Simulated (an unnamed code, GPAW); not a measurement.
**Cutoff, mesh and smearing for H/K(100)**

Wanted: a convergence study on the slab H/K(100).

Calculated with GPAW 26.7.0 and the unnamed code; unnamed-code plane waves; slab in vacuum with a dipole correction, relaxation, in the first sound run; inputs show where later runs differ.

Most raw output is cut from this account.

**1. The starting structure**

The cell holds 6 atoms: 5 K and 1 H. Its edges and angles: a = 5.230 Å, b = 5.230 Å, c = 28.960 Å, α = 90.0°, β = 90.0°, γ = 90.0°. Vacuum lies along c.

Coordinates:

```cif
data_structure
_symmetry_space_group_name_H-M 'P 1'
_symmetry_Int_Tables_number 1
_cell_length_a 5.2300
_cell_length_b 5.2300
_cell_length_c 28.9600
_cell_angle_alpha 90.000
_cell_angle_beta 90.000
_cell_angle_gamma 90.000
_cell_volume 792.14
loop_
_atom_site_label
_atom_site_type_symbol
_atom_site_fract_x
_atom_site_fract_y
_atom_site_fract_z
_atom_site_occupancy
K1 K 0.00000 0.00000 0.31077 1
K2 K 0.50000 0.50000 0.40107 1
K3 K 0.00000 0.00000 0.49137 1
K4 K 0.50000 0.50000 0.58166 1
K5 K 0.00000 0.00000 0.67196 1
H6 H 0.50000 0.50000 0.68923 1
```

**2. Relaxing the atoms**

Forces are removed first; all later runs use this geometry. The lowest 2 atoms are held at bulk positions and keep their forces.

Input file input.yaml:

```yaml
crystal:
  lattice:
    - [5.23, 0.0, 0.0]
    - [0.0, 5.23, 0.0]
    - [0.0, 0.0, 28.96]
  atoms:
    - { symbol: K, position: [0.0, 0.0, 0.3107734807] }
    - { symbol: K, position: [0.5, 0.5, 0.401070442] }
    - { symbol: K, position: [0.0, 0.0, 0.4913674033] }
    - { symbol: K, position: [0.5, 0.5, 0.5816643646] }
    - { symbol: K, position: [0.0, 0.0, 0.671961326] }
    - { symbol: H, position: [0.5, 0.5, 0.6892265193] }
kpoints:
  mp_grid: { grid: [6, 6, 1] }
hamiltonian:
  xc: pbe
scf:
  occupations: { method: fermi_dirac, width: 0.1 }
efield:
  axis: 3
  dipole_correction: true
  ramp_width: 0.05
relax:
  f_tol: 0.02
  max_steps: 60
  constraints: [{ sites: [0, 1] }]
output:
  write_potential: true
  write_density: true
  volumetric_format: npy
```

The run is started by

```
$ dft run input.yaml --threads 2 --pin off --max-ram 4096MiB --backend cpu --events-out ev --progress --plain --runs-dir out
```

Elapsed: 38 s, on 2 threads of Arm Neoverse V2, shared host; peak memory 0.75 GiB.

Step by step:

```
step  energy less that of the first step (eV)  largest force component (eV/Å)
   1                                   0.0000                          0.4652
   2                                  -0.0810                          0.2305
   3                                  -0.0944                          0.1996
   4                                  -0.1236                          0.0488
   5                                  -0.1246                          0.0086
```

The run keeps the 8 symmetry operations that it works with, so distortions that break them were not tested.

The atoms that moved most (Å):

| atom | dx | dy | dz | length |
| --- | --- | --- | --- | --- |
| H6 | 0.000 | 0.000 | -0.250 | 0.250 |
| K4 | 0.000 | 0.000 | 0.230 | 0.230 |
| K5 | 0.000 | 0.000 | 0.186 | 0.186 |
| K3 | 0.000 | 0.000 | 0.108 | 0.108 |

The relaxed structure:

```cif
data_structure
_symmetry_space_group_name_H-M 'P 1'
_symmetry_Int_Tables_number 1
_cell_length_a 5.2300
_cell_length_b 5.2300
_cell_length_c 28.9600
_cell_angle_alpha 90.000
_cell_angle_beta 90.000
_cell_angle_gamma 90.000
_cell_volume 792.14
loop_
_atom_site_label
_atom_site_type_symbol
_atom_site_fract_x
_atom_site_fract_y
_atom_site_fract_z
_atom_site_occupancy
K1 K 0.00000 0.00000 0.31077 1
K2 K 0.50000 0.50000 0.40107 1
K3 K 0.00000 0.00000 0.49510 1
K4 K 0.50000 0.50000 0.58960 1
K5 K 0.00000 0.00000 0.67839 1
H6 H 0.50000 0.50000 0.68058 1
```

This step gave:

```
free energy             : -7704.1402 eV
smearing term TS        : 0.1293 eV
symmetry operations     : 8
upper work function     : 1.959 eV
lower work function     : 2.282 eV
dipole along the normal : 0.04878 e·Å
dipole field            : 0.01114 V/Å
vacuum level above      : 1.670 eV
vacuum level below      : 1.993 eV
```

The electrostatic potential energy of an electron (with the applied field's), less the Fermi level, planar mean oscillates, so the rows of the table below give means over windows of 2.75 Å about each position, cut where the curve ends. Its maxima inside the range that stand out by 2 % of the span (Å: eV): 0.9: 2.28, 10.3: 0.908, 13.0: 1.01, 15.8: 1.15, 18.4: 0.834. Its minima: 9.0: -2.82, 11.6: -2.61, 14.3: -2.67, 17.1: -2.66, 19.7: -3.24.

Table of electrostatic potential energy of an electron (with the applied field's), less the Fermi level, planar mean by z; means over each step:

```csv
z (Å),"electrostatic potential energy of an electron (with the applied field's), less the Fermi level, planar mean (eV)"
1.38,2.26
4.12,2.27
6.88,1.74
9.62,-0.743
12.38,-0.577
15.12,-0.522
17.88,-0.769
20.62,0.0550
23.38,1.95
26.12,1.96
```

The valence density, planar mean oscillates, so the rows of the table below give means over windows of 2.68 Å about each position, cut where the curve ends. Its maxima inside the range that stand out by 2 % of the span (Å: e/Å³): 9.0: 0.265, 11.6: 0.266, 14.3: 0.266, 17.1: 0.267, 19.7: 0.304. Its minima: 10.3: 0.0256, 13.0: 0.0220, 15.6: 0.0226, 18.4: 0.0243.

Table of valence density, planar mean by z; means over each step:

| z (Å) | valence density, planar mean (e/Å³) |
| --- | --- |
| 1.34 | 1.4e-6 |
| 4.02 | 1.0e-4 |
| 6.70 | 0.00535 |
| 9.38 | 0.122 |
| 12.06 | 0.123 |
| 14.74 | 0.122 |
| 17.42 | 0.124 |
| 20.10 | 0.131 |
| 22.78 | 6.0e-4 |
| 25.46 | 2.7e-6 |

The relaxation lowered the energy of the cell by 0.125 eV.

**3. The slab's potential**

The work function is the vacuum plateau of the electrostatic potential less the Fermi level; a dipole layer lets the two faces have plateaus of their own.

This step: GPAW, PAW setups; slab in vacuum (GPAW 26.7.0).

Input file run.py:

```python
import json
import numpy as np
from ase import Atoms
from gpaw import GPAW, PW

slab = Atoms(
    ['K', 'K', 'K', 'K', 'K', 'H'],
    positions=[
        [0.00000, 0.00000, 9.00000],
        [2.61500, 2.61500, 11.61500],
        [0.00000, 0.00000, 14.33798],
        [2.61500, 2.61500, 17.07486],
        [0.00000, -0.00000, 19.64611],
        [2.61500, 2.61500, 19.70954]],
    cell=[[5.23, 0.0, 0.0], [0.0, 5.23, 0.0], [0.0, 0.0, 28.96]],
    pbc=[True, True, False])

slab.calc = GPAW(mode=PW(500), xc='PBE', kpts={'size': (6, 6, 1), 'gamma': True},
                 occupations={'name': 'fermi-dirac', 'width': 0.1}, nbands='140%',
                 convergence={'density': 1e-05}, maxiter=200,
                 poissonsolver={'dipolelayer': 'xy'},
                 symmetry={'tolerance': 1e-3}, txt='slab.txt')
result = {}
energy = slab.get_potential_energy()
fermi = slab.calc.get_fermi_level()
v = slab.calc.get_electrostatic_potential().mean((0, 1)) - fermi
n = slab.calc.get_pseudo_density().mean((0, 1))
L = slab.cell[2, 2]
z = np.arange(len(v)) * L / len(v)
low, high = slab.positions[:, 2].min(), slab.positions[:, 2].max()
below, above = np.interp([low - 6.8, high + 6.8], z, v)
slopes = [np.interp(x, z, np.gradient(v, z)) for x in (low - 6.8, high + 6.8)]
eps = np.array([[slab.calc.get_eigenvalues(k, s) for k in range(len(slab.calc.get_ibz_k_points()))]
                for s in range(slab.calc.get_number_of_spins())]) - fermi
top, bottom = eps[eps < 0].max(), eps[eps > 0].min()
dipole = slab.get_dipole_moment()[2]
print(f'energy {energy:.4f} eV, Fermi level {fermi:.4f} eV, dipole {dipole:.5f} e A')
print(f'potential 6.8 A off the faces, from the Fermi level: lower {below:.4f} eV, upper {above:.4f} eV')
print(f'slope of the potential there: lower {slopes[0]:.5f}, upper {slopes[1]:.5f} eV/A')
print(f'nearest levels on the mesh: {top:.4f} and {bottom:.4f} eV')
print('magnetic moment', round(slab.get_magnetic_moment(), 3))
result.update(energy=energy, fermi=fermi, dipole=dipole, below=below, above=above, slopes=slopes, edges=[top, bottom],
              z=z.tolist(), v=v.tolist(), n=n.tolist(), positions=slab.positions.tolist(),
              forces=slab.get_forces(apply_constraint=False).tolist(), moments=slab.get_magnetic_moments().tolist())
json.dump(result, open('result.json', 'w'))
```

The run is started by

```
$ OMP_NUM_THREADS=1 OPENBLAS_NUM_THREADS=2 python run.py
```

Numbers from this step:

```yaml
dipole_along_the_normal: 0.04852 e·Å
levels_nearest_the_fermi_level_on_the_mesh: -0.04308, 0.02408 eV from the Fermi level
lower_work_function: 2.281 eV
```

The electrostatic potential energy of an electron (without an applied field's), less the Fermi level, planar mean oscillates, so the rows of the table below give means over windows of 2.7 Å about each position, cut where the curve ends. Its maxima inside the range that stand out by 2 % of the span (Å: eV): 0.8: 2.28, 10.3: 0.918, 12.9: 1.02, 15.7: 1.16, 18.4: 0.842. Its minima: 9.0: -4.81, 11.6: -4.60, 14.4: -4.62, 17.1: -4.66, 19.7: -5.09.

Electrostatic potential energy of an electron (without an applied field's), less the Fermi level, planar mean against z; means over each step:

```
z (Å)  electrostatic potential energy of an electron (without an applied field's), less the Fermi level, planar mean (eV)
 1.35                                                                                                                2.27
 4.05                                                                                                                2.27
 6.75                                                                                                                1.85
 9.45                                                                                                               -1.13
12.15                                                                                                              -0.984
14.85                                                                                                              -0.955
17.55                                                                                                               -1.08
20.25                                                                                                              -0.715
22.95                                                                                                                1.94
25.65                                                                                                                1.96
28.35                                                                                                                1.97
```

The pseudo valence density, planar mean oscillates, so the rows of the table below give means over windows of 2.7 Å about each position, cut where the curve ends. Its maxima inside the range that stand out by 2 % of the span (Å: e/Å³): 9.1: 0.284, 11.6: 0.290, 14.3: 0.287, 17.0: 0.284, 19.7: 0.328. Its minima: 10.2: 0.0260, 12.9: 0.0218, 15.6: 0.0225, 18.3: 0.0238.

Table of pseudo valence density, planar mean by z; means over each step:

```
z (Å)  pseudo valence density, planar mean (e/Å³)
 1.35                                      1.5e-6
 4.05                                      1.1e-4
 6.75                                     0.00611
 9.45                                       0.122
12.15                                       0.122
14.85                                       0.121
17.55                                       0.124
20.25                                       0.127
22.95                                      4.3e-4
25.65                                      1.9e-6
```

The potential is flat to 3.2e-4 eV/Å where it is read, so the vacuum is wide enough. The geometry is the other program's minimum; here the largest force on a free atom is 0.0081 eV/Å.

**4. Cutoff 200**

The cutoff limits how sharply the smooth valence waves can vary, which tells mostly near the atoms.

run.py, as its differences from that of step 3:

```diff
@@ -17,3 +17,3 @@
 
-slab.calc = GPAW(mode=PW(500), xc='PBE', kpts={'size': (6, 6, 1), 'gamma': True},
+slab.calc = GPAW(mode=PW(200), xc='PBE', kpts={'size': (6, 6, 1), 'gamma': True},
                  occupations={'name': 'fermi-dirac', 'width': 0.1}, nbands='140%',
```

The run finished. A setting was moved off its sound value on purpose, so it serves as a test and not as the result.

The fault put into the input: a cutoff under that of the base run: the energy of the cell lies 3.3 eV from the base value (ecut = 200).

The two runs compared:

| quantity | this run | sound run | difference |
| --- | --- | --- | --- |
| dipole along the normal (e·Å) | 0.047587 | 0.048516 | -9.3e-4 |
| upper work function (eV) | 1.9679 | 1.9594 | 0.00849 |
| lower work function (eV) | 2.2801 | 2.2810 | -9.4e-4 |

**5. Cutoff 300**

run.py, as its differences from that of step 4:

```diff
@@ -17,3 +17,3 @@
 
-slab.calc = GPAW(mode=PW(200), xc='PBE', kpts={'size': (6, 6, 1), 'gamma': True},
+slab.calc = GPAW(mode=PW(300), xc='PBE', kpts={'size': (6, 6, 1), 'gamma': True},
                  occupations={'name': 'fermi-dirac', 'width': 0.1}, nbands='140%',
```

The run finished. A setting was moved off its sound value on purpose, so it serves as a test and not as the result.

The fault put into the input: a cutoff under that of the base run: the energy of the cell lies 1.5 eV from the base value (ecut = 300).

Side by side:

```
                     quantity  this run  sound run  difference
dipole along the normal (e·Å)  0.050000   0.048516     0.00148
     upper work function (eV)    1.9598     1.9594      3.8e-4
     lower work function (eV)    2.2835     2.2810     0.00250
```

**6. Cutoff 700: ecut = 700**

run.py, as its differences from that of step 5:

```diff
@@ -17,3 +17,3 @@
 
-slab.calc = GPAW(mode=PW(300), xc='PBE', kpts={'size': (6, 6, 1), 'gamma': True},
+slab.calc = GPAW(mode=PW(700), xc='PBE', kpts={'size': (6, 6, 1), 'gamma': True},
                  occupations={'name': 'fermi-dirac', 'width': 0.1}, nbands='140%',
```

This step gave:

```
dipole along the normal                    : 0.04859 e·Å
levels nearest the Fermi level on the mesh : -0.04307, 0.02402 eV from the Fermi level
```

The electrostatic potential energy of an electron (without an applied field's), less the Fermi level, planar mean oscillates, so the rows of the table below give means over windows of 2.65 Å about each position, cut where the curve ends. Its maxima inside the range that stand out by 2 % of the span (Å: eV): 0.6: 2.28, 10.3: 0.915, 13.0: 1.02, 15.8: 1.16, 18.4: 0.841. Its minima: 9.0: -4.82, 11.6: -4.60, 14.3: -4.67, 17.1: -4.60, 19.6: -5.09.

The electrostatic potential energy of an electron (without an applied field's), less the Fermi level, planar mean by z; means over each step:

z (Å), electrostatic potential energy of an electron (without an applied field's), less the Fermi level, planar mean (eV) and a bar from the least value:
```
     1.32       2.27 ##############################
     3.97       2.27 ##############################
     6.62       1.92 ###########################
     9.27      -1.15 
    11.92      -1.02 #
    14.57      -1.01 #
    17.22      -1.08 #
    19.87      -0.93 ##
    22.52       1.92 ###########################
    25.17       1.96 ###########################
    27.82       1.97 ###########################
```

The pseudo valence density, planar mean oscillates, so the rows of the table below give means over windows of 2.65 Å about each position, cut where the curve ends. Its maxima inside the range that stand out by 2 % of the span (Å: e/Å³): 9.0: 0.289, 11.6: 0.290, 14.3: 0.290, 17.1: 0.291, 19.6: 0.329. Its minima: 10.3: 0.0254, 13.0: 0.0219, 15.8: 0.0227, 18.3: 0.0238.

Pseudo valence density, planar mean against z; means over each step:

```
z (Å)  pseudo valence density, planar mean (e/Å³)
 1.32                                      1.4e-6
 3.97                                      9.3e-5
 6.62                                     0.00441
 9.27                                       0.123
11.92                                       0.124
14.57                                       0.123
17.22                                       0.124
19.87                                       0.136
22.52                                     0.00104
25.17                                      4.7e-6
```

The upper face's work function is 1.959 eV, against 1.959 eV in the first plane-wave PBE run at this geometry.

**7. K mesh 2×2**

The mesh in the plane samples the bands: a metal's Fermi level needs it dense, and band edges must lie on it.

run.py, as its differences from that of step 6:

```diff
@@ -17,3 +17,3 @@
 
-slab.calc = GPAW(mode=PW(700), xc='PBE', kpts={'size': (6, 6, 1), 'gamma': True},
+slab.calc = GPAW(mode=PW(500), xc='PBE', kpts={'size': (2, 2, 1), 'gamma': True},
                  occupations={'name': 'fermi-dirac', 'width': 0.1}, nbands='140%',
```

The run finished with changed settings (kpts = [2, 2]); it serves as a test.

Side by side:

```csv
quantity,this run,sound run,difference
dipole along the normal (e·Å),0.026728,0.048516,-0.0218
upper work function (eV),2.1764,1.9594,0.217
lower work function (eV),2.3539,2.2810,0.0728
```

One result that differs is the dipole along the normal, 0.0267 e·Å against 0.0485 e·Å.

**8. K mesh 4×4**

run.py, as its differences from that of step 7:

```diff
@@ -17,3 +17,3 @@
 
-slab.calc = GPAW(mode=PW(500), xc='PBE', kpts={'size': (2, 2, 1), 'gamma': True},
+slab.calc = GPAW(mode=PW(500), xc='PBE', kpts={'size': (4, 4, 1), 'gamma': True},
                  occupations={'name': 'fermi-dirac', 'width': 0.1}, nbands='140%',
```

The run finished with changed settings (kpts = [4, 4]); it serves as a test.

Side by side:

```
                     quantity  this run  sound run  difference
dipole along the normal (e·Å)  0.040204   0.048516    -0.00831
     upper work function (eV)    1.9763     1.9594      0.0169
     lower work function (eV)    2.2430     2.2810     -0.0381
```

One result that differs is the dipole along the normal, 0.0402 e·Å against 0.0485 e·Å.

**9. K mesh 9×9: kpts = [9, 9]**

run.py, as its differences from that of step 8:

```diff
@@ -17,3 +17,3 @@
 
-slab.calc = GPAW(mode=PW(500), xc='PBE', kpts={'size': (4, 4, 1), 'gamma': True},
+slab.calc = GPAW(mode=PW(500), xc='PBE', kpts={'size': (9, 9, 1), 'gamma': True},
                  occupations={'name': 'fermi-dirac', 'width': 0.1}, nbands='140%',
```

This step gave:

```yaml
dipole_along_the_normal: 0.04835 e·Å
levels_nearest_the_fermi_level_on_the_mesh: -0.002626, 0.05318 eV from the Fermi level
upper_work_function: 1.960 eV
lower_work_function: 2.280 eV
```

The electrostatic potential energy of an electron (without an applied field's), less the Fermi level, planar mean oscillates, so the rows of the table below give means over windows of 2.7 Å about each position, cut where the curve ends. Its maxima inside the range that stand out by 2 % of the span (Å: eV): 0.7: 2.28, 10.3: 0.924, 12.9: 1.02, 15.7: 1.18, 18.4: 0.847. Its minima: 9.0: -4.81, 11.6: -4.60, 14.4: -4.62, 17.1: -4.64, 19.7: -5.09.

Table of electrostatic potential energy of an electron (without an applied field's), less the Fermi level, planar mean by z; means over each step:

```
z (Å)  electrostatic potential energy of an electron (without an applied field's), less the Fermi level, planar mean (eV)
 1.35                                                                                                                2.27
 4.05                                                                                                                2.27
 6.75                                                                                                                1.85
 9.45                                                                                                               -1.13
12.15                                                                                                              -0.987
14.85                                                                                                              -0.943
17.55                                                                                                               -1.07
20.25                                                                                                              -0.714
22.95                                                                                                                1.94
25.65                                                                                                                1.96
28.35                                                                                                                1.97
```

The upper face's work function is 1.960 eV, against 1.959 eV in the first plane-wave PBE run at this geometry.

(Part 1 of 2 ends here.)

[Logs are printed without paths, hosts, clocks, repeated set-up lines and the standing remarks that a program may print on its own settings, such as how far it seeks lower states.]

[Hosts, paths, dates, database ids (printed as entryN), source tags and the programs' standing remarks are cut or masked in the printed files.]
